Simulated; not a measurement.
Level of theory: DFT PBE, scalar-relativistic, plane waves, PAW. Settings: cutoff 420 eV, Γ-centred meshes spaced at most about 0.3 Å⁻¹, and about 0.25 Å⁻¹ or finer for metals (2π included), Gaussian smearing. No spin polarisation.

These are static total energies at zero pressure.

Question: Order these relaxed structures of BeZn₄O by energy, lowest first, with the energy over the lowest of them.
A.

```xyz
12
Lattice="2.6480 0.0000 0.0000 -1.3240 2.2933 0.0000 0.0000 0.0000 30.1213" Properties=species:S:1:pos:R:3 pbc="T T T"
Be    1.3240    0.7644   22.5910
Be    0.0000    1.5288    7.5303
Zn    1.3240    0.7644   28.8581
Zn    0.0000    1.5288    1.2632
Zn    0.0000    0.0000   18.8397
Zn    0.0000    0.0000   26.3423
Zn    0.0000    0.0000   11.2817
Zn    0.0000    0.0000    3.7790
Zn    0.0000    1.5288   13.7975
Zn    1.3240    0.7644   16.3239
O     0.0000    0.0000   22.5910
O     0.0000    0.0000    7.5303
```

B.

```xyz
6
Lattice="3.8422 0.0000 0.0000 0.0000 3.8422 0.0000 0.0000 0.0000 5.5936" Properties=species:S:1:pos:R:3 pbc="T T T"
Be    1.9211    1.9211    0.0000
Zn    0.0000    1.9211    4.0545
Zn    1.9211    0.0000    1.5391
Zn    0.0000    1.9211    1.5391
Zn    1.9211    0.0000    4.0545
O     0.0000    0.0000    0.0000
```

Answer: A (0 meV/atom), B (975 meV/atom). Forms: A P6_3/mmc; B P4/mmm. Counting Be or Zn atoms around O (for each partner element, those within 1.25 times its shortest distance or 1.15 times the sum of covalent radii, where it is the nearest in units of that sum or under 1.3; the shortest distance is added where it exceeds 1.18 times the sum of covalent radii): A has O 3; B has O 8 from 2.5 Å. Both come from invented guesses. The lowest form computed isn't among them: it has space group P3m1 (No. 156), 14.7 Å³/atom and lies 22 meV/atom below the best shown.

Cells relaxed within their symmetry can be saddle points. Some types were kept out of the candidates beforehand, so the set may lack a known form.
